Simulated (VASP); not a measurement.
# Sr: convergence, band structure

Sr, Fm-3m (no. 225), 1 atom in the cell. PBE, spin-orbit coupling; PAW potentials Sr_sv (PBE set). VASP 6.6.1.

Wanted: band energies at the path's corners within 0.02 eV.

What the run is for: bands; Route: KPOINTS_OPT.

Caution: the series after EDIFF ran at its loose choice, so their scatter is partly unfinished convergence.

Band energies at the path's corners: the four highest filled and four next bands alone, counted from the Fermi level of the mesh, whose own shifts they hold.

POSCAR:
```
Sr
1.0
    0.0000000000      3.0423500000      3.0423500000
    3.0423500000      0.0000000000      3.0423500000
    3.0423500000      3.0423500000      0.0000000000
Sr
1
Direct
    0.0000000000      0.0000000000      0.0000000000
```

The series start from Plane-wave cutoff (eV): 260; Smearing width (eV): 0.1; k-point mesh: 9 × 9 × 9; Electronic threshold (eV): 1e-6; Precision mode (PREC): Accurate; Bands in all (NBANDS): 38; Aspherical gradient terms in the spheres (LASPH): yes. Each series keeps the choices made before it, and each single choice may use up half of a tolerance.

## Plane-wave cutoff (eV)

| Plane-wave cutoff (eV) | Band energies at the path's corners, largest deviation (eV) | Time (s) |
|---|---|---|
| 180 | 0.021 | 102 |
| 230 | 0.008 | 127 |
| 260 | 0.004 | 126 |
| 300 | 0.002 | 150 |
| 370 | 0.002 | 269 |
| 460 (reference) | 0.000 | 422 |

Chosen: 230, the loosest value from which every tighter one stays within half of the tolerance.

## Smearing width (eV)

| Smearing width (eV) | Band energies at the path's corners, largest deviation (eV) | Time (s) |
|---|---|---|
| 0.4 | 0.014 | 139 |
| 0.3 | 0.011 | 132 |
| 0.2 | 0.007 | 130 |
| 0.15 | 0.005 | 128 |
| 0.1 | 0.002 | 127 |
| 0.05 (reference) | 0.000 | 131 |

Chosen: 0.2.

These runs use the 9 × 9 × 9 mesh, and narrower widths need denser meshes.

## k-point mesh

| k-point mesh | Band energies at the path's corners, largest deviation (eV) | Time (s) |
|---|---|---|
| 4 × 4 × 4 | 0.140 | 92 |
| 7 × 7 × 7 | 0.026 | 102 |
| 10 × 10 × 10 | 0.017 | 133 |
| 12 × 12 × 12 (reference) | 0.000 | 152 |

Chosen: 12 × 12 × 12; the next looser run is off by more than half of the tolerance, so convergence isn't shown beyond this value.

## Electronic threshold (eV)

| Electronic threshold (eV) | Band energies at the path's corners, largest deviation (eV) | Time (s) |
|---|---|---|
| 0.001 | 0.060 | 94 |
| 0.0001 | 0.001 | 126 |
| 1e-5 | 0.000 | 144 |
| 1e-6 | 0.000 | 152 |
| 1e-7 (reference) | 0.000 | 159 |

Chosen: 0.0001.

## Precision mode (PREC)

| Precision mode (PREC) | Band energies at the path's corners, largest deviation (eV) | Time (s) |
|---|---|---|
| SingleN | 0.002 | 52 |
| Normal | 0.000 | 58 |
| Accurate (reference) | 0.000 | 126 |

Chosen: SingleN.

## Bands in all (NBANDS)

| Bands in all (NBANDS) | Band energies at the path's corners, largest deviation (eV) | Time (s) |
|---|---|---|
| 20 | 0.000 | 30 |
| 22 | 0.000 | 34 |
| 24 | 0.000 | 33 |
| 28 | 0.000 | 33 |
| 38 | 0.000 | 52 |
| 58 (reference) | 0.000 | 71 |

Chosen: 20.

## Aspherical gradient terms in the spheres (LASPH)

| Aspherical gradient terms in the spheres (LASPH) | Band energies at the path's corners, largest deviation (eV) | Time (s) |
|---|---|---|
| yes | 0.000 | 30 |
| no | 0.000 | 24 |

Chosen: yes; no other choice that stays within half of the tolerance saves 30 % of the time.

## All choices together

| Input | Band energies at the path's corners, largest deviation (eV) | Time (s) |
|---|---|---|
| the program's defaults (naive) | 0.141 | 22 |
| chosen settings | 0.004 | 30 |
| reference settings throughout | 0.000 | 759 |

The chosen settings stay within the tolerance of the reference run, but the reference itself isn't shown to be converged in: k-point mesh.

## The input

INCAR:
```
GGA      = PE             # functional
LSORBIT  = T              # spin-orbit coupling
MAGMOM   = 0 0 0          # initial moments
LORBIT   = 11             # projections on sites
ISMEAR   = 1              # smearing method
SIGMA    = 0.2            # smearing width, eV
LWAVE    = F              # write WAVECAR
LCHARG   = F              # write CHGCAR
NBANDS   = 20             # bands
PREC     = SingleN        # precision mode
LASPH    = T              # aspherical terms in the spheres
LREAL    = F              # projectors in reciprocal space
ALGO     = Normal         # electronic algorithm
EDIFF    = 1E-4           # SCF threshold, eV
NELM     = 200            # most SCF steps
GGA_COMPAT= F            
ENCUT    = 230            # plane-wave cutoff, eV
```

KPOINTS:
```
Automatic mesh
0
Gamma
  12 12 12
  0 0 0
```

KPOINTS_OPT:
```
path GXWKGLUWLK,UX
12
line-mode
reciprocal
 0.0000000000  0.0000000000  0.0000000000  G
 0.5000000000  0.0000000000  0.5000000000  X

 0.5000000000  0.0000000000  0.5000000000  X
 0.5000000000  0.2500000000  0.7500000000  W

 0.5000000000  0.2500000000  0.7500000000  W
 0.3750000000  0.3750000000  0.7500000000  K

 0.3750000000  0.3750000000  0.7500000000  K
 0.0000000000  0.0000000000  0.0000000000  G

 0.0000000000  0.0000000000  0.0000000000  G
 0.5000000000  0.5000000000  0.5000000000  L

 0.5000000000  0.5000000000  0.5000000000  L
 0.6250000000  0.2500000000  0.6250000000  U

 0.6250000000  0.2500000000  0.6250000000  U
 0.5000000000  0.2500000000  0.7500000000  W

 0.5000000000  0.2500000000  0.7500000000  W
 0.5000000000  0.5000000000  0.5000000000  L

 0.5000000000  0.5000000000  0.5000000000  L
 0.3750000000  0.3750000000  0.7500000000  K

 0.6250000000  0.2500000000  0.6250000000  U
 0.5000000000  0.0000000000  0.5000000000  X
```

Commands:
```
cat potpaw_PBE.64/Sr_sv/POTCAR > POTCAR
mpirun -np 1 vasp_ncl > vasp.out
```

The chosen input took VASP 6.6.1 30 s on 1 core (Intel Xeon Platinum 8259CL @ 2.50GHz (Skylake/Cascade Lake)), a shared host.

## An input that fails: damping step far too long

It ends without the result that was asked for.

Changes against the starting input:
```
- ALGO = Normal
- NELM = 200
+ ALGO = Damped
+ NELM = 85
+ TIME = 4.0
```
